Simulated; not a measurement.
# Structure optimisation: yttrium, diamond

Computed with DFT, PBE, plane waves (420 eV) with PAW, scalar-relativistic.

k-point mesh 8×8×8, Fermi-Dirac smearing 0.05 eV, starting moments 1.00 ×2 μB. Cell and atoms relax.

Starting structure:

```xyz
2
Lattice="0.0000 3.5454 3.5454 3.5454 0.0000 3.5454 3.5454 3.5454 0.0000" Properties=species:S:1:pos:R:3 pbc="T T T"
Y     0.8864    0.8864    0.8864
Y     6.2045    6.2045    6.2045
```

Q: What cell does the relaxation end in?

A: Fd-3m with a = 7.050 Å; 43.80 Å³ per atom against 44.57 at the start (-1.7 %).

Q: How much energy does the relaxation gain?

A: 0.5 meV per atom.

Q: Which magnetic state does it end in?

A: non-magnetic.

Timing: a run of the PBE relaxation behind this (2 atoms in its input) took 18 s of wall time on 2 threads of Arm Neoverse N1, with a peak memory of 0.38 GiB. The host was shared with other jobs. The program was a development build.
